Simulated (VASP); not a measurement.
# Sn (Fd-3m) in VASP: notebook, part 2 of 3

VASP 6.6.1. Earlier steps stand in the parts before.

### Step 3. Band structure, LDA

INCAR reads:

```
SYSTEM = Sn
PREC = Accurate
ENCUT = 520
EDIFF = 1E-6
ISMEAR = 0
SIGMA = 0.03
LREAL = .False.
LASPH = .True.
NELM = 80
ALGO = Normal
ISIF = 2
LWAVE = .False.
LCHARG = .False.
GGA = CA
NBANDS = 21
```

KPOINTS reads:

```
Automatic mesh
0
Gamma
  10 10 10
  0 0 0
```

POSCAR reads:

```
Sn                                      
1.0
    0.0000000000      3.2685833775      3.2685833775
    3.2685833775      0.0000000000      3.2685833775
    3.2685833775      3.2685833775      0.0000000000
  Sn            
     2
Direct
     0.0000000000000000    0.0000000000000000    0.0000000000000000
     0.2500000000000000    0.2500000000000000    0.2500000000000000
```

KPOINTS_OPT reads:

```
explicit points
109
Reciprocal
 0.0000000000  0.0000000000  0.0000000000 1
 0.0555555556  0.0000000000  0.0555555556 1
 0.1111111111  0.0000000000  0.1111111111 1
 0.1666666667  0.0000000000  0.1666666667 1
 0.2222222222  0.0000000000  0.2222222222 1
 0.2777777778  0.0000000000  0.2777777778 1
 0.3333333333  0.0000000000  0.3333333333 1
 0.3888888889  0.0000000000  0.3888888889 1
 0.4444444444  0.0000000000  0.4444444444 1
 0.5000000000  0.0000000000  0.5000000000 1
 0.5000000000  0.0000000000  0.5000000000 1
 0.5000000000  0.0277777778  0.5277777778 1
 0.5000000000  0.0555555556  0.5555555556 1
 0.5000000000  0.0833333333  0.5833333333 1
 0.5000000000  0.1111111111  0.6111111111 1
 0.5000000000  0.1388888889  0.6388888889 1
 0.5000000000  0.1666666667  0.6666666667 1
 0.5000000000  0.1944444444  0.6944444444 1
 0.5000000000  0.2222222222  0.7222222222 1
 0.5000000000  0.2500000000  0.7500000000 1
 0.5000000000  0.2500000000  0.7500000000 1
 0.4861111111  0.2638888889  0.7500000000 1
 0.4722222222  0.2777777778  0.7500000000 1
 0.4583333333  0.2916666667  0.7500000000 1
 0.4444444444  0.3055555556  0.7500000000 1
 0.4305555556  0.3194444444  0.7500000000 1
 0.4166666667  0.3333333333  0.7500000000 1
 0.4027777778  0.3472222222  0.7500000000 1
 0.3888888889  0.3611111111  0.7500000000 1
 0.3750000000  0.3750000000  0.7500000000 1
 0.3750000000  0.3750000000  0.7500000000 1
 0.3333333333  0.3333333333  0.6666666667 1
 0.2916666667  0.2916666667  0.5833333333 1
 0.2500000000  0.2500000000  0.5000000000 1
 0.2083333333  0.2083333333  0.4166666667 1
 0.1666666667  0.1666666667  0.3333333333 1
 0.1250000000  0.1250000000  0.2500000000 1
 0.0833333333  0.0833333333  0.1666666667 1
 0.0416666667  0.0416666667  0.0833333333 1
 0.0000000000  0.0000000000  0.0000000000 1
 0.0000000000  0.0000000000  0.0000000000 1
 0.0555555556  0.0555555556  0.0555555556 1
 0.1111111111  0.1111111111  0.1111111111 1
 0.1666666667  0.1666666667  0.1666666667 1
 0.2222222222  0.2222222222  0.2222222222 1
 0.2777777778  0.2777777778  0.2777777778 1
 0.3333333333  0.3333333333  0.3333333333 1
 0.3888888889  0.3888888889  0.3888888889 1
 0.4444444444  0.4444444444  0.4444444444 1
 0.5000000000  0.5000000000  0.5000000000 1
 0.5000000000  0.5000000000  0.5000000000 1
 0.5138888889  0.4722222222  0.5138888889 1
 0.5277777778  0.4444444444  0.5277777778 1
 0.5416666667  0.4166666667  0.5416666667 1
 0.5555555556  0.3888888889  0.5555555556 1
 0.5694444444  0.3611111111  0.5694444444 1
 0.5833333333  0.3333333333  0.5833333333 1
 0.5972222222  0.3055555556  0.5972222222 1
 0.6111111111  0.2777777778  0.6111111111 1
 0.6250000000  0.2500000000  0.6250000000 1
 0.6250000000  0.2500000000  0.6250000000 1
 0.6111111111  0.2500000000  0.6388888889 1
 0.5972222222  0.2500000000  0.6527777778 1
 0.5833333333  0.2500000000  0.6666666667 1
 0.5694444444  0.2500000000  0.6805555556 1
 0.5555555556  0.2500000000  0.6944444444 1
 0.5416666667  0.2500000000  0.7083333333 1
 0.5277777778  0.2500000000  0.7222222222 1
 0.5138888889  0.2500000000  0.7361111111 1
 0.5000000000  0.2500000000  0.7500000000 1
 0.5000000000  0.2500000000  0.7500000000 1
 0.5000000000  0.2777777778  0.7222222222 1
 0.5000000000  0.3055555556  0.6944444444 1
 0.5000000000  0.3333333333  0.6666666667 1
 0.5000000000  0.3611111111  0.6388888889 1
 0.5000000000  0.3888888889  0.6111111111 1
 0.5000000000  0.4166666667  0.5833333333 1
 0.5000000000  0.4444444444  0.5555555556 1
 0.5000000000  0.4722222222  0.5277777778 1
 0.5000000000  0.5000000000  0.5000000000 1
 0.5000000000  0.5000000000  0.5000000000 1
 0.4861111111  0.4861111111  0.5277777778 1
 0.4722222222  0.4722222222  0.5555555556 1
 0.4583333333  0.4583333333  0.5833333333 1
 0.4444444444  0.4444444444  0.6111111111 1
 0.4305555556  0.4305555556  0.6388888889 1
 0.4166666667  0.4166666667  0.6666666667 1
 0.4027777778  0.4027777778  0.6944444444 1
 0.3888888889  0.3888888889  0.7222222222 1
 0.3750000000  0.3750000000  0.7500000000 1
 0.6250000000  0.2500000000  0.6250000000 1
 0.6111111111  0.2222222222  0.6111111111 1
 0.5972222222  0.1944444444  0.5972222222 1
 0.5833333333  0.1666666667  0.5833333333 1
 0.5694444444  0.1388888889  0.5694444444 1
 0.5555555556  0.1111111111  0.5555555556 1
 0.5416666667  0.0833333333  0.5416666667 1
 0.5277777778  0.0555555556  0.5277777778 1
 0.5138888889  0.0277777778  0.5138888889 1
 0.5000000000  0.0000000000  0.5000000000 1
 0.0000000000  0.0000000000  0.0000000000 1
 0.3750000000  0.3750000000  0.7500000000 1
 0.5000000000  0.5000000000  0.5000000000 1
 0.6250000000  0.2500000000  0.6250000000 1
 0.5000000000  0.2500000000  0.7500000000 1
 0.5000000000  0.0000000000  0.5000000000 1
 0.4000000000  0.0000000000  0.4000000000 1
 0.4250000000  0.0000000000  0.4250000000 1
 0.4500000000  0.0000000000  0.4500000000 1
```

Potentials or basis: VASP PAW LDA potentials, release 64 (Sn_d).

The run is started by

```console
$ cat potpaw_LDA.64/Sn_d/POTCAR > POTCAR
$ mpirun -np 1 vasp_std > vasp.out
```

OUTCAR:

```text
SYSTEM = Sn
   PREC = Accurate
   ENCUT = 520
   EDIFF = 1E-6
   ISMEAR = 0
   LREAL = .False.
   LASPH = .True.
   NELM = 80
   ISIF = 2
   GGA = CA

 ion  position               nearest neighbor table
   1  0.000  0.000  0.000-   2 2.83   2 2.83   2 2.83   2 2.83
   2  0.250  0.250  0.250-   1 2.83   1 2.83   1 2.83   1 2.83

  LATTYP: Found a face centered cubic cell.
 ALAT       =     6.5371667550

  Lattice vectors:

 A1 = (   0.0000000000,   3.2685833775,   3.2685833775)
 A2 = (   3.2685833775,   0.0000000000,   3.2685833775)
 A3 = (   3.2685833775,   3.2685833775,   0.0000000000)

Analysis of symmetry for initial positions (statically):
=====================================================================
 Subroutine PRICEL returns:
 Original cell was already a primitive cell.

 Routine SETGRP: Setting up the symmetry group for a
 face centered cubic supercell.

 Subroutine GETGRP returns: Found 48 space group operations
 (whereof 24 operations were pure point group operations)
 out of a pool of 48 trial point group operations.

The static configuration has the point symmetry T_d .
 The point group associated with its full space group is O_h .

Analysis of symmetry for dynamics (positions and initial velocities):
=====================================================================
 Subroutine PRICEL returns:
 Original cell was already a primitive cell.

 Routine SETGRP: Setting up the symmetry group for a
 face centered cubic supercell.

 Subroutine GETGRP returns: Found 48 space group operations
 (whereof 24 operations were pure point group operations)
 out of a pool of 48 trial point group operations.

The dynamic configuration has the point symmetry T_d .
 The point group associated with its full space group is O_h .

 Subroutine INISYM returns: Found 48 space group operations
 (whereof 24 operations are pure point group operations),
 and found     1 'primitive' translations

----------------------------------------------------------------------------------------

                                     Primitive cell

  volume of cell :      69.8407

  direct lattice vectors                    reciprocal lattice vectors
     0.000000000  3.268583378  3.268583378    -0.152971469  0.152971469  0.152971469
     3.268583378  0.000000000  3.268583378     0.152971469 -0.152971469  0.152971469
     3.268583378  3.268583378  0.000000000     0.152971469  0.152971469 -0.152971469

  length of vectors
     4.622474942  4.622474942  4.622474942     0.264954356  0.264954356  0.264954356

  position of ions in fractional coordinates (direct lattice)
     0.000000000  0.000000000  0.000000000
     0.250000000  0.250000000  0.250000000

  ion indices of the primitive-cell ions
   primitive index   ion index
                 1           1
                 2           2

----------------------------------------------------------------------------------------

 KPOINTS: Automatic mesh

Automatic generation of k-mesh.
 Grid dimensions read from file:
 generate k-points for:   10   10   10

 Generating k-lattice:

  Cartesian coordinates                     Fractional coordinates (reciprocal lattice)
    -0.015297147  0.015297147  0.015297147     0.100000000  0.000000000  0.000000000
     0.015297147 -0.015297147  0.015297147     0.000000000  0.100000000  0.000000000
     0.015297147  0.015297147 -0.015297147     0.000000000  0.000000000  0.100000000

  Length of vectors
     0.026495436  0.026495436  0.026495436

  Shift w.r.t. Gamma in fractional coordinates (k-lattice)
     0.000000000  0.000000000  0.000000000

 Subroutine IBZKPT returns following result:
 ===========================================

 Found     47 irreducible k-points:

 Following reciprocal coordinates:
            Coordinates               Weight
  0.000000  0.000000  0.000000      1.000000
  0.100000  0.000000  0.000000      8.000000
  0.200000  0.000000  0.000000      8.000000
  0.300000  0.000000  0.000000      8.000000
  0.400000  0.000000  0.000000      8.000000
  0.500000  0.000000  0.000000      4.000000
[... 16 lines left out ...]
  0.300000  0.300000  0.000000      6.000000
  0.400000  0.300000  0.000000     24.000000
 [... further k-points ...]
   k-points           NKPTS =     47   k-points in BZ     NKDIM =     47   number of bands    NBANDS=     21
   number of dos      NEDOS =    301   number of ions     NIONS =      2
   total plane-waves  NPLWV =  46656
   dimension x,y,z NGX =    36 NGY =   36 NGZ =   36
   dimension x,y,z NGXF=    72 NGYF=   72 NGZF=   72
   ions per type =               2
   NGX,Y,Z   is equivalent  to a cutoff of  12.95, 12.95, 12.95 a.u.
   NGXF,Y,Z  is equivalent  to a cutoff of  25.89, 25.89, 25.89 a.u.
 SYSTEM =  Sn
   PREC   = accura    normal or accurate (medium, high low for compatibility)
   ISTART =      0    job   : 0-new  1-cont  2-samecut
   ICHARG =      2    charge: 1-file 2-atom 10-const
   ISPIN  =      1    spin polarized calculation?
   LNONCOLLINEAR =      F non collinear calculations
   LSORBIT =      F    spin-orbit coupling
   LASPH  =      T    aspherical Exc in radial PAW
   ENCUT  =  520.0 eV  38.22 Ry    6.18 a.u.   8.59  8.59  8.59*2*pi/ulx,y,z
   NELM   =     80;   NELMIN=  2; NELMDL= -5     # of ELM steps
   EDIFF  = 0.1E-05   stopping-criterion for ELM
   LREAL  =      F    real-space projection
   EDIFFG = 0.1E-04   stopping-criterion for IOM
   NSW    =      0    number of steps for IOM
   IBRION =     -1    ionic relax: 0-MD 1-quasi-New 2-CG
   NFREE  =      0    steps in history (QN), initial steepest desc. (CG)
   ISIF   =      2    stress and relaxation
   ISYM   =      2    0-nonsym 1-usesym 2-fastsym
   POTIM  = 0.5000    time-step for ionic-motion
   TEBEG  =    0.0;   TEEND  =   0.0 temperature during run
   PSTRESS=    0.0 pullay stress
   NELECT =      28.0000    total number of electrons
   NUPDOWN=      -1.0000    fix difference up-down
   EMIN   =  10.00;   EMAX   =-10.00  energy-range for DOS
   EFERMI =   0.00;   METHOD = LEGACY
   ISMEAR =     0;   SIGMA  =   0.03  broadening in eV -4-tet -1-fermi 0-gaus
   EFERMI_NEDOS =   21; number of points for ismear=-14 and -15
   IALGO  =     38    algorithm
   IMIX   =      4    mixing-type and parameters
     AMIX     =   0.40;   BMIX     =  1.00
     AMIX_MAG =   1.60;   BMIX_MAG =  1.00
  volume/ion in A,a.u.               =      34.92       235.65
  Fermi-wavevector in a.u.,A,eV,Ry     =   1.207141  2.281165 19.826260  1.457189
  Thomas-Fermi vector in A             =   2.342787
   LORBIT       =      0    0 simple, 1 ext, 2 COOP (PROOUT), +10 PAW based schemes
   GGA     = CA    functional components
   LHFCALC =     F    Hartree Fock is set to
   AEXX    =    0.0000 exact exchange contribution
   IVDW    =     0    specifies the selected vdW correction
   LEPSILON=     F    determine dielectric tensor
   LRPA    =     F    only Hartree local field effects (RPA)
 non-spin polarized calculation
 Gauss-broadening in eV      SIGMA  =   0.03
  energy-cutoff  :      520.00
  volume of cell :       69.84
 maximum number of plane-waves:      1901
 NGX is ok and might be reduce to    36
   NGX = 17   NGY = 17   NGZ = 17

 number of electron      27.9999987 magnetization

 Free energy of the ion-electron system (eV)
  ---------------------------------------------------
  ext. energy  EPLUGINS =         0.00000000
  ---------------------------------------------------
  free energy    TOTEN  =        -8.93223986 eV

  energy without entropy =       -8.93184107  energy(sigma->0) =       -8.93204046

 E-fermi :   5.0479     XC(G=0):  -9.1000

 val. band max:        5.0340917975   @ k =   0.1000   0.0000   0.0000
 cond. band min:       5.0564360555   @ k =   0.4000   0.0000   0.0000
 fundamental gap:      0.0223442580
 Fermi energy:         5.0478653381

 k-point     1 :       0.0000    0.0000    0.0000
  band No.  band energies     occupation
      1     -16.4351      2.00000
      2     -16.4351      2.00000
      3     -16.4351      2.00000
      4     -16.3765      2.00000
      5     -16.3765      2.00000
      6     -16.0821      2.00000
[... 550 lines left out ...]
      5     -16.2608      2.00000
      6     -16.2346      2.00000
[... 13 lines left out ...]
     20      14.2112      0.00000
     21      14.5472      0.00000

 [... further k-points ...]

------------------------ aborting loop because EDIFF is reached ----------------------------------------

  FORCE on cell =-STRESS in cart. coord.  units (eV):
  Direction    XX          YY          ZZ          XY          YZ          ZX
  --------------------------------------------------------------------------------------
  -------------------------------------------------------------------------------------
  Total       -0.5257931     -0.5257931     -0.5257931     -0.0000000      0.0000000     -0.0000000
  in kB      -12.0619285    -12.0619285    -12.0619285     -0.0000000      0.0000000     -0.0000000
  external PRESSURE =     -12.0619285 kB  Pullay stress =       0.0000000 kB

 VOLUME and BASIS-vectors are now :
 -----------------------------------------------------------------------------
  energy-cutoff  :      520.00
  volume of cell :       69.84
      direct lattice vectors                 reciprocal lattice vectors
     0.000000000  3.268583378  3.268583378    -0.152971469  0.152971469  0.152971469
     3.268583378  0.000000000  3.268583378     0.152971469 -0.152971469  0.152971469
     3.268583378  3.268583378  0.000000000     0.152971469  0.152971469 -0.152971469

 POSITION                                       TOTAL-FORCE (eV/Angst)
 -----------------------------------------------------------------------------------
      0.00000      0.00000      0.00000        -0.000000     -0.000000     -0.000000
      1.63429      1.63429      1.63429         0.000000      0.000000      0.000000
 -----------------------------------------------------------------------------------
    total drift:                                0.000000      0.000000      0.000000

  FREE ENERGIE OF THE ION-ELECTRON SYSTEM (eV)
  ---------------------------------------------------
  free  energy   TOTEN  =        -8.9322398589 eV

  energy  without entropy=       -8.9318410699  energy(sigma->0) =       -8.93204046
```

Run time: 48 s. Hardware: 1 thread of Intel Xeon 6975P-C (Granite Rapids), shared host; peak memory 0.23 GiB.

Results:

```
Free energy             : -8.9322 eV
Pressure                : -1.2 GPa
Band gap along the path : none (metal or under the smearing width)
```

Levels at the corners of the path, in eV from the Fermi level:
```tsv
point	band 10	band 11	band 12	band 13	band 14	band 15	band 16	band 17	band 18	band 19
Γ	-21.12	-10.41	-0.86	0.17	0.17	0.17	2.23	2.23	2.23	4.93
X	-21.06	-7.40	-7.40	-2.30	-2.30	0.87	0.87	7.60	7.60	9.12
X	-21.06	-7.40	-7.40	-2.30	-2.30	0.87	0.87	7.60	7.60	9.12
W	-21.04	-7.34	-7.34	-2.87	-2.87	3.39	3.39	4.07	4.07	8.96
W	-21.04	-7.34	-7.34	-2.87	-2.87	3.39	3.39	4.07	4.07	8.96
K	-21.04	-7.80	-6.92	-3.20	-1.95	1.14	3.37	5.68	5.98	6.72
K	-21.04	-7.80	-6.92	-3.20	-1.95	1.14	3.37	5.68	5.98	6.72
Γ	-21.12	-10.41	-0.86	0.17	0.17	0.17	2.23	2.23	2.23	4.93
Γ	-21.12	-10.41	-0.86	0.17	0.17	0.17	2.23	2.23	2.23	4.93
L	-21.08	-8.84	-6.17	-1.00	-1.00	-0.05	3.30	3.30	5.63	8.37
L	-21.08	-8.84	-6.17	-1.00	-1.00	-0.05	3.30	3.30	5.63	8.37
U	-21.04	-7.80	-6.92	-3.20	-1.95	1.14	3.37	5.68	5.98	6.72
U	-21.04	-7.80	-6.92	-3.20	-1.95	1.14	3.37	5.68	5.98	6.72
W	-21.04	-7.34	-7.34	-2.87	-2.87	3.39	3.39	4.07	4.07	8.96
W	-21.04	-7.34	-7.34	-2.87	-2.87	3.39	3.39	4.07	4.07	8.96
L	-21.08	-8.84	-6.17	-1.00	-1.00	-0.05	3.30	3.30	5.63	8.37
L	-21.08	-8.84	-6.17	-1.00	-1.00	-0.05	3.30	3.30	5.63	8.37
K	-21.04	-7.80	-6.92	-3.20	-1.95	1.14	3.37	5.68	5.98	6.72
U	-21.04	-7.80	-6.92	-3.20	-1.95	1.14	3.37	5.68	5.98	6.72
X	-21.06	-7.40	-7.40	-2.30	-2.30	0.87	0.87	7.60	7.60	9.12
```

Caveat: spin-orbit coupling is left out, which moves the levels of the heavy elements.

[end of part 2 of 3]
